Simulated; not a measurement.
# GaF (F-43m): settings compared

Aim: see how the results for GaF move with the level of theory and the settings. Levels: revPBE, BLYP, r2SCAN. Tasks: band structure.

Program: an electronic-structure code. These are calculated values, not measurements. Logs are shortened: lines on timing, memory, paths and dates and some standing lists are left out, and cuts for length are marked.

## Step 1: The crystal as given

It takes space group F-43m (No. 216, cubic). Conventional cell: a = 5.154 Å, b = 5.154 Å, c = 5.154 Å, α = 90.00°, β = 90.00°, γ = 90.00°. Around Ga (site symmetry -43m) lie 4 F at 2.23 Å. F (site symmetry -43m) has 4 Ga at 2.23 Å as nearest neighbours.

The cell was built by a generator and needn't be a form met in nature.

## Step 2: Band structure, revPBE

Input file input.yaml:

```yaml
crystal:
  lattice:
    - [0.0, 2.57696028, 2.57696028]
    - [2.57696028, 0.0, 2.57696028]
    - [2.57696028, 2.57696028, 0.0]
  atoms:
    - { symbol: Ga, position: [0.25, 0.25, 0.25] }
    - { symbol: F, position: [0.0, 0.0, 0.0] }
hamiltonian:
  xc: revpbe
  pseudopotentials: { kind: paw }
kpoints:
  mp_grid: { grid: [9, 9, 9] }
  band_path:
    path:
      - [[0.0, 0.0, 0.0], [0.5, 0.0, 0.5], [0.5, 0.25, 0.75], [0.375, 0.375, 0.75], [0.0, 0.0, 0.0], [0.5, 0.5, 0.5], [0.625, 0.25, 0.625], [0.5, 0.25, 0.75], [0.5, 0.5, 0.5], [0.375, 0.375, 0.75]]
      - [[0.625, 0.25, 0.625], [0.5, 0.0, 0.5]]
    npoints: 14
scf:
  occupations: { method: fermi_dirac, width: 0.05 }
  n_extra_bands: 6
output:
  forces: true
  stress: true
  eigenvalues: true
  fatbands: false
  write_density: true
  write_potential: true
  elf: true
  volumetric_format: npy
```

Potentials or basis: built-in PAW.

Command:

```sh
$ dft run input.yaml --threads 2 --pin off --max-ram 5632MiB --backend cpu --events-out ev --progress --plain --runs-dir out
```

The program printed:

```text
Warning: RAYON_NUM_THREADS=2 ignored (pool sized by the plan → 2); use --threads N
scf.n_extra_bands = 6 over 10 filled bands (N_el = 20.0): the run solves 16 bands
Engine: dft, aarch64-unknown-linux-gnu
Pseudopotentials: kind: paw
Pseudopotential: Ga, paw, valence charge 13, recommended cutoff 420 eV (normal), Ga.paw
Pseudopotential: F, paw, valence charge 7, recommended cutoff 420 eV (normal), F.paw
Functional definition: revPBE
  parameter kappa = 1.245
  parameter beta = 0.06672455060314922
  exchange = pbe_x(kappa = kappa, mu = beta*pi^2/3)
  correlation = pbe_c(beta = beta)
Crystal: 2 atoms, lattice volume = 34.226 Å³
Basis set: ecut = 420 eV, 645 PW (Γ), exchange–correlation on 50×50×50 points (8 copies of the dense FFT grid, shifted against one another)
Bands: 16, of which v1, the nominal top of the filled ones, is band 10 counted from 1 (9 counted from 0)
Symmetry: 24 space group operations
Space group: F-43m (ITA 216), of the structure as read, at distance tolerance 3.2e-5 Å
k-points: 35 of 729 (time reversal used)
Non-local potential: Ga, projectors of the file, l = 0: 2, l = 1: 2, l = 2: 3, l = 3: 1
Non-local potential: F, projectors of the file, l = 0: 2, l = 1: 2, l = 2: 1
PAW form: soft (Blöchl's): semilocal exchange-correlation on the pseudo side does not see the compensation charge
PAW frozen core: Ga, regenerated for the run's functional, and the local potential with it (the file was generated under x = pbe(κ = 0.804, μ = 0.2195149727645171), c = pbe(β = 0.06672455060314922))
PAW frozen core: F, regenerated for the run's functional, and the local potential with it (the file was generated under x = pbe(κ = 0.804, μ = 0.2195149727645171), c = pbe(β = 0.06672455060314922))
PAW one-centre angular grid: Ga, 590 points (default); XC on 64 Gauss nodes
PAW one-centre angular grid: F, 110 points (default); XC on 64 Gauss nodes
Initial density: superposition of atomic densities (neutral atoms: chi_scale 0, normalization atom), corrected by the library's trained network
Initial wavefunctions: pseudopotential atomic-orbital guess
Functional: x = revpbe(κ = 1.245, μ = 0.2195149727645171), c = pbe(β = 0.06672455060314922)
SCF iter   1: F=—  HF=-4596.410086 eV  |F-HF|=—  |Δ(HF+E_count)|=         —  Δρ=3.28e-3  dr2=2.64e-3  ethr=1.77e-3  ⟨swp⟩=5.7  Hψ=2836  notcnv=0  defer=6
preconditioner: auto → none  [insulator: Δε(μ)=1.048 eV  Ē_g=20.446 eV  σ=0.050 eV  W_gap=1.00  n_scr=14 (ndim 8)  ℏωp=28.4 eV  f_vac=0.073  D(μ)=0.00/eV (n_scr^D=0)  ε∞_Penn≈2.9]
SCF iter   2: F=—  HF=-4596.413097 eV  |F-HF|=—  |Δ(HF+E_count)|=   3.01e-3  Δρ=2.07e-3  dr2=1.02e-3  ethr=1.32e-5  ⟨swp⟩=2.0  Hψ=1308  notcnv=0  defer=55
SCF iter   3: F=—  HF=-4596.414482 eV  |F-HF|=—  |Δ(HF+E_count)|=   1.39e-3  Δρ=7.89e-4  dr2=1.63e-4  ethr=5.12e-6  ⟨swp⟩=2.0  Hψ=968  notcnv=0  defer=55
SCF iter   4: F=—  HF=-4596.414664 eV  |F-HF|=—  |Δ(HF+E_count)|=   1.82e-4  Δρ=2.91e-4  dr2=2.14e-5  ethr=8.16e-7  ⟨swp⟩=2.0  Hψ=818  notcnv=0  defer=55
SCF iter   5: F=—  HF=-4596.414650 eV  |F-HF|=—  |Δ(HF+E_count)|=   1.40e-5  Δρ=1.06e-4  dr2=3.00e-6  ethr=1.07e-7  ⟨swp⟩=2.0  Hψ=842  notcnv=0  defer=55
SCF iter   6: F=—  HF=-4596.414652 eV  |F-HF|=—  |Δ(HF+E_count)|=   1.68e-6  Δρ=3.16e-5  dr2=2.14e-7  ethr=1.50e-8  ⟨swp⟩=2.0  Hψ=815  notcnv=0  defer=55
SCF iter   7: F=-4596.414652 eV  HF=-4596.414652 eV  |F-HF|=5.35e-9  |Δ(HF+E_count)|=   9.97e-8  Δρ=3.68e-6  dr2=3.63e-9  ethr=5.00e-10  ⟨swp⟩=11.5  Hψ=3746  notcnv=0
SCF 1 converged in 7 iterations: F = -4596.414652 eV  dr2 = 3.63e-9
NSCF: frozen V_eff on 142 k-points
SCF converged after 7 iterations
Free energy (F): -4596.414652 eV
Harris-Foulkes:  -4596.414652 eV  (|F-HF|=5.35e-9)
Internal energy: -4596.414650 eV  (E = F + TS)
E sigma→0 (E₀):  -4596.414651 eV
Entropy (-TS):   -0.000002 eV (-0.001 meV/atom)
Fermi energy:    6.801580 eV
--- Per-component energies (eV) ---
  E_band       = -110.283057
  E_kinetic    = 322.621607
  E_local      = -2647.333081  (includes V_loc(G=0)·N_el)
  E_nonlocal   = 493.078416
  E_hartree    = 1173.327782
  E_xc         = -150.674738
  E_vxc        = -161.340117  (∫ρ·V_xc dr)
  E_paw        = -2187.179331  (= ΣΔE_a)
  E_vpaw       = -463.968519  (= ΣTr[D̂ρ^β])
  E_aug_tail   = 0.002156  (compensation charges beyond the density's cutoff)
  E_ewald      = -1600.151432
  E_core_change = -0.106029  (= ΣΔE_core)
  E_smearing   = -0.000002  (= −TS)
  E_closure    = -0.000000  (closes the sum)
  Σ components = -4596.414652   (vs F -4596.414652, Δ=0.00e0)
--- Forces (eV/Å), atoms counted from 1 ---
  atom   1  Ga     0.00000000    -0.00000000     0.00000000
  atom   2  F     -0.00000000     0.00000000    -0.00000000
  max |Σ_I F_I| component: 9.25e-17 eV/Å
--- Stress (GPa, compression-positive) ---
       16.536036       0.000000      -0.000000
        0.000000      16.536036      -0.000000
       -0.000000       0.000000      16.536036
  P = ⅓ Tr σ = 16.5360 GPa (165.360 kbar)
--- Band table (eV; the first three rows and the last of 35) ---
  k-point 0: bands = ["-18.2969", "-8.2601", "-8.2601", "-8.2601", "-8.1720", "-8.1720", "0.6751", "0.6751", "0.6751", "0.9191", "12.9741", "12.9741", "12.9741", "17.6583", "20.2840", "20.2840"]
  k-point 1: bands = ["-18.2841", "-8.2550", "-8.2550", "-8.2476", "-8.1722", "-8.1722", "-0.0741", "0.6465", "0.6465", "1.7773", "12.0752", "12.9875", "12.9875", "18.3270", "19.7724", "19.7724"]
  k-point 2: bands = ["-18.2515", "-8.2442", "-8.2442", "-8.2123", "-8.1704", "-8.1704", "-0.7900", "0.5758", "0.5758", "2.8080", "10.4964", "12.9848", "12.9848", "17.9239", "19.2445", "19.2445"]
  k-point 34: bands = ["-18.1546", "-8.2137", "-8.2056", "-8.1669", "-8.1625", "-8.0925", "-1.2787", "-0.2575", "-0.0211", "6.1415", "8.4283", "10.3474", "11.5648", "16.2279", "20.2272", "20.8388"]
```

It took 2.1 s on 2 threads of Arm Neoverse V2, shared host; peak memory 0.31 GiB.

Results:

```yaml
Free_energy: -4596.4147 eV
Pressure: 16.5 GPa
Band_gap_on_the_k_mesh: 1.03 eV, direct
Band_gap_along_the_path: 0.80 eV, direct
```

Levels at the corners of the path, in eV from the valence-band top:
| point | band 7 | band 8 | band 9 | band 10 | band 11 | band 12 | band 13 | band 14 |
| --- | --- | --- | --- | --- | --- | --- | --- | --- |
| Γ | -5.61 | -5.61 | -5.61 | -5.36 | 6.69 | 6.69 | 6.69 | 11.38 |
| X | -7.72 | -6.27 | -6.27 | 0.00 | 0.80 | 6.28 | 6.28 | 6.74 |
| W | -7.54 | -6.51 | -6.40 | -0.01 | 2.14 | 4.07 | 5.02 | 10.03 |
| K | -7.60 | -6.62 | -6.13 | -0.15 | 1.75 | 4.09 | 6.38 | 8.60 |
| Γ | -5.61 | -5.61 | -5.61 | -5.36 | 6.69 | 6.69 | 6.69 | 11.38 |
| L | -7.93 | -5.84 | -5.84 | -1.62 | 1.72 | 6.56 | 6.56 | 10.83 |
| U | -7.60 | -6.62 | -6.13 | -0.15 | 1.75 | 4.09 | 6.38 | 8.60 |
| W | -7.54 | -6.51 | -6.40 | -0.01 | 2.14 | 4.07 | 5.02 | 10.03 |
| L | -7.93 | -5.84 | -5.84 | -1.62 | 1.72 | 6.56 | 6.56 | 10.83 |
| K | -7.60 | -6.62 | -6.13 | -0.15 | 1.75 | 4.09 | 6.38 | 8.60 |
| U | -7.60 | -6.62 | -6.13 | -0.15 | 1.75 | 4.09 | 6.38 | 8.60 |
| X | -7.72 | -6.27 | -6.27 | 0.00 | 0.80 | 6.28 | 6.28 | 6.74 |

Caveat: the k mesh misses the band edges, so the gap on the mesh is wider than the one along the path; so large a pressure means that the cell lies far from this level's equilibrium, or that cutoff or potentials fall short; the pressure holds a Pulay correction of +0.3 GPa for the finite cutoff; the PAW data sets come from PBE, with cores solved anew for the run's functional, which leaves a small shift of forces and pressure. A hybrid or GW would open this gap; revPBE tends to underestimate it.

## Step 3: Band structure, BLYP

Edit input.yaml of step 2 so:

```diff
@@ -9,3 +9,3 @@
 hamiltonian:
-  xc: revpbe
+  xc: blyp
   pseudopotentials: { kind: paw }
@@ -26,5 +26 @@
   fatbands: false
-  write_density: true
-  write_potential: true
-  elf: true
-  volumetric_format: npy
```

Potentials or basis: built-in PAW.

Command:

```sh
$ dft run input.yaml --threads 2 --pin off --max-ram 5632MiB --backend cpu --events-out ev --progress --plain --runs-dir out
```

The program printed:

```text
Warning: RAYON_NUM_THREADS=2 ignored (pool sized by the plan → 2); use --threads N
scf.n_extra_bands = 6 over 10 filled bands (N_el = 20.0): the run solves 16 bands
[... 4 set-up lines as earlier in the session ...]
Functional definition: BLYP
  parameter beta = 0.0042
  parameter a = 0.04918
  parameter b = 0.132
  parameter c = 0.2533
  parameter d = 0.349
  exchange = b88_x(beta = beta)
  correlation = lyp_c(a = a, b = b, c = c, d = d)
Crystal: 2 atoms, lattice volume = 34.226 Å³
Basis set: ecut = 420 eV, 645 PW (Γ), exchange–correlation on 50×50×50 points (8 copies of the dense FFT grid, shifted against one another)
Bands: 16, of which v1, the nominal top of the filled ones, is band 10 counted from 1 (9 counted from 0)
[... 2 set-up lines as earlier in the session ...]
k-points: 35 of 729 (time reversal used)
[... 9 set-up lines as earlier in the session ...]
Functional: x = b88, c = lyp
SCF iter   1: F=—  HF=-4603.584744 eV  |F-HF|=—  |Δ(HF+E_count)|=         —  Δρ=1.16e-2  dr2=2.14e-2  ethr=1.77e-3  ⟨swp⟩=5.7  Hψ=2782  notcnv=0  defer=5
preconditioner: auto → none  [insulator: Δε(μ)=1.367 eV  Ē_g=20.538 eV  σ=0.050 eV  W_gap=1.00  n_scr=14 (ndim 8)  ℏωp=28.4 eV  f_vac=0.073  D(μ)=0.00/eV (n_scr^D=0)  ε∞_Penn≈2.9]
SCF iter   2: F=—  HF=-4603.584289 eV  |F-HF|=—  |Δ(HF+E_count)|=   4.55e-4  Δρ=6.46e-3  dr2=9.56e-3  ethr=1.07e-4  ⟨swp⟩=2.0  Hψ=1335  notcnv=0  defer=59
SCF iter   3: F=—  HF=-4603.582499 eV  |F-HF|=—  |Δ(HF+E_count)|=   1.79e-3  Δρ=2.80e-3  dr2=1.10e-3  ethr=4.78e-5  ⟨swp⟩=2.0  Hψ=873  notcnv=0  defer=59
SCF iter   4: F=—  HF=-4603.582861 eV  |F-HF|=—  |Δ(HF+E_count)|=   3.62e-4  Δρ=5.17e-4  dr2=4.53e-5  ethr=5.49e-6  ⟨swp⟩=2.0  Hψ=645  notcnv=0  defer=59
SCF iter   5: F=—  HF=-4603.582913 eV  |F-HF|=—  |Δ(HF+E_count)|=   5.20e-5  Δρ=1.54e-4  dr2=3.75e-6  ethr=2.26e-7  ⟨swp⟩=2.0  Hψ=838  notcnv=0  defer=59
SCF iter   6: F=—  HF=-4603.582911 eV  |F-HF|=—  |Δ(HF+E_count)|=   1.87e-6  Δρ=2.40e-5  dr2=1.01e-7  ethr=5.00e-10  ⟨swp⟩=6.7  Hψ=2926  notcnv=0
SCF iter   7: F=-4603.582911 eV  HF=-4603.582911 eV  |F-HF|=3.72e-9  |Δ(HF+E_count)|=   1.80e-8  Δρ=4.80e-6  dr2=3.86e-9  ethr=5.00e-10  ⟨swp⟩=5.0  Hψ=2417  notcnv=0
SCF 1 converged in 7 iterations: F = -4603.582911 eV  dr2 = 3.86e-9
NSCF: frozen V_eff on 142 k-points
SCF converged after 7 iterations
Free energy (F): -4603.582911 eV
Harris-Foulkes:  -4603.582911 eV  (|F-HF|=3.72e-9)
Internal energy: -4603.582911 eV  (E = F + TS)
E sigma→0 (E₀):  -4603.582911 eV
Entropy (-TS):   -0.000000 eV (-0.000 meV/atom)
Fermi energy:    6.952985 eV
--- Per-component energies (eV) ---
  E_band       = -107.339615
  E_kinetic    = 322.697888
  E_local      = -2645.154441  (includes V_loc(G=0)·N_el)
  E_nonlocal   = 489.639118
  E_hartree    = 1174.272713
  E_xc         = -149.172002
  E_vxc        = -159.404979  (∫ρ·V_xc dr)
  E_paw        = -2195.735918  (= ΣΔE_a)
  E_vpaw       = -463.660985  (= ΣTr[D̂ρ^β])
  E_aug_tail   = 0.002142  (compensation charges beyond the density's cutoff)
  E_ewald      = -1600.151432
  E_core_change = 0.019021  (= ΣΔE_core)
  E_smearing   = -0.000000  (= −TS)
  E_closure    = 0.000000  (closes the sum)
  Σ components = -4603.582911   (vs F -4603.582911, Δ=0.00e0)
--- Forces (eV/Å), atoms counted from 1 ---
  atom   1  Ga     0.00000000    -0.00000000     0.00000000
  atom   2  F     -0.00000000     0.00000000     0.00000000
  max |Σ_I F_I| component: 4.63e-17 eV/Å
--- Stress (GPa, compression-positive) ---
       17.643047      -0.000000       0.000000
        0.000000      17.643047       0.000000
       -0.000000       0.000000      17.643047
  P = ⅓ Tr σ = 17.6430 GPa (176.430 kbar)
--- Band table (eV; the first three rows and the last of 35) ---
  k-point 0: bands = ["-17.9720", "-8.1311", "-8.1311", "-8.1311", "-8.0406", "-8.0406", "0.8135", "0.8135", "0.8135", "1.0794", "13.0392", "13.0392", "13.0392", "17.9298", "20.6231", "20.6231"]
  k-point 1: bands = ["-17.9589", "-8.1259", "-8.1259", "-8.1183", "-8.0408", "-8.0408", "0.0717", "0.7848", "0.7848", "1.9258", "12.1780", "13.0546", "13.0546", "18.6099", "20.0801", "20.0801"]
  k-point 2: bands = ["-17.9255", "-8.1150", "-8.1150", "-8.0825", "-8.0392", "-8.0392", "-0.6470", "0.7138", "0.7138", "2.9454", "10.6473", "13.0597", "13.0597", "18.3099", "19.5270", "19.5270"]
  k-point 34: bands = ["-17.8263", "-8.0832", "-8.0754", "-8.0365", "-8.0319", "-7.9616", "-1.1622", "-0.1126", "0.1215", "6.1712", "8.7137", "10.5105", "11.7572", "16.4044", "20.4809", "21.1185"]
```

Wall time 2.2 s (2 threads of Arm Neoverse V2, shared host); peak memory 0.29 GiB.

What came out:

```yaml
Free_energy: -4603.5829 eV
Pressure: 17.6 GPa
Band_gap_on_the_k_mesh: 1.29 eV, direct
Band_gap_along_the_path: 1.07 eV, direct
```

Levels at the corners of the path, in eV from the valence-band top:
```tsv
point	band 6	band 7	band 8	band 9	band 10	band 11	band 12	band 13	band 14	band 15
Γ	-14.34	-5.48	-5.48	-5.48	-5.22	6.74	6.74	6.74	11.63	14.33
X	-14.30	-7.61	-6.14	-6.14	0.00	1.07	6.38	6.38	7.04	12.03
W	-14.26	-7.44	-6.38	-6.27	0.00	2.42	4.19	5.22	10.18	14.22
K	-14.26	-7.50	-6.49	-6.00	-0.14	2.02	4.27	6.48	8.84	14.12
Γ	-14.34	-5.48	-5.48	-5.48	-5.22	6.74	6.74	6.74	11.63	14.33
L	-14.29	-7.81	-5.72	-5.72	-1.56	1.96	6.64	6.64	11.22	13.10
U	-14.26	-7.50	-6.49	-6.00	-0.14	2.02	4.27	6.48	8.84	14.12
W	-14.26	-7.44	-6.38	-6.27	0.00	2.42	4.19	5.22	10.18	14.22
L	-14.29	-7.81	-5.72	-5.72	-1.56	1.96	6.64	6.64	11.22	13.10
K	-14.26	-7.50	-6.49	-6.00	-0.14	2.02	4.27	6.48	8.84	14.12
U	-14.26	-7.50	-6.49	-6.00	-0.14	2.02	4.27	6.48	8.84	14.12
X	-14.30	-7.61	-6.14	-6.14	0.00	1.07	6.38	6.38	7.04	12.03
```

Caveat: the k mesh misses the band edges, so the gap on the mesh is wider than the one along the path; so large a pressure means that the cell lies far from this level's equilibrium, or that cutoff or potentials fall short; the pressure holds a Pulay correction of +0.5 GPa for the finite cutoff; the PAW data sets come from PBE, with cores solved anew for the run's functional, which leaves a small shift of forces and pressure.

## Step 4: Band structure, r2SCAN

Edit input.yaml of step 3 so:

```diff
@@ -9,3 +9,3 @@
 hamiltonian:
-  xc: blyp
+  xc: r2scan
   pseudopotentials: { kind: paw }
@@ -25,2 +25,2 @@
   eigenvalues: true
-  fatbands: false
+  fatbands: true
```

Command:

```sh
$ dft run input.yaml --threads 2 --pin off --max-ram 5632MiB --backend cpu --events-out ev --progress --plain --runs-dir out
```

It took 5.7 s on 2 threads of Arm Neoverse V2, shared host; peak memory 0.38 GiB.

It converged, with:

```yaml
Free_energy: -4599.4571 eV
Pressure: 12.3 GPa
Band_gap_on_the_k_mesh: 1.15 eV, direct
Band_gap_along_the_path: 0.92 eV, direct
```

Levels at the corners of the path, in eV from the valence-band top:
```
point  band 6  band 7  band 8  band 9  band 10  band 11  band 12  band 13  band 14  band 15
    Γ  -14.99   -5.97   -5.97   -5.97    -5.47     6.96     6.96     6.96    11.67    14.50
    X  -14.96   -8.06   -6.63   -6.63     0.00     0.92     6.53     6.53     6.82    12.37
    W  -14.91   -7.88   -6.88   -6.75    -0.01     2.26     4.29     5.14    10.28    14.47
    K  -14.92   -7.94   -6.98   -6.49    -0.16     1.88     4.23     6.63     8.80    14.55
    Γ  -14.99   -5.97   -5.97   -5.97    -5.47     6.96     6.96     6.96    11.67    14.50
    L  -14.95   -8.27   -6.21   -6.21    -1.64     1.78     6.82     6.82    11.18    13.36
    U  -14.92   -7.94   -6.98   -6.49    -0.16     1.88     4.23     6.63     8.80    14.55
    W  -14.91   -7.88   -6.88   -6.75    -0.01     2.26     4.29     5.14    10.28    14.47
    L  -14.95   -8.27   -6.21   -6.21    -1.64     1.78     6.82     6.82    11.18    13.36
    K  -14.92   -7.94   -6.98   -6.49    -0.16     1.88     4.23     6.63     8.80    14.55
    U  -14.92   -7.94   -6.98   -6.49    -0.16     1.88     4.23     6.63     8.80    14.55
    X  -14.96   -8.06   -6.63   -6.63     0.00     0.92     6.53     6.53     6.82    12.37
```

Caveat: the k mesh misses the band edges, so the gap on the mesh is wider than the one along the path; the PAW data sets come from PBE, with cores solved anew for the run's functional, which leaves a small shift of forces and pressure. r2SCAN opens gaps a little over a GGA but as a rule still falls short of measured ones.

## Step 5: Summary

| level | cutoff (eV) | gap on the mesh (eV) | pressure (GPa) |
| --- | --- | --- | --- |
| revPBE | 420 | 1.03 | 16.5 |
| BLYP | 420 | 1.29 | 17.6 |
| r2SCAN | 500 | 1.15 | 12.3 |

Alike in all rows: task band structure; potentials or basis built-in PAW; no spin polarisation; cell as given; k mesh 9 × 9 × 9; smearing fermi-dirac 0.05 eV.

On the cell as given the gap runs from 0.80 eV (revPBE) to 1.07 eV (BLYP). The pressure there spans 12.3 GPa (r2SCAN) to 17.6 GPa (BLYP); a positive pressure means that this level wants a larger cell, a negative one a smaller.

Caveats: the k mesh misses the band edges, so the gap on the mesh is wider than the one along the path; the PAW data sets come from PBE, with cores solved anew for the run's functional, which leaves a small shift of forces and pressure; so large a pressure means that the cell lies far from this level's equilibrium, or that cutoff or potentials fall short (some runs).

Total energies depend on the potentials used, so only differences within one code and one set of settings carry meaning.
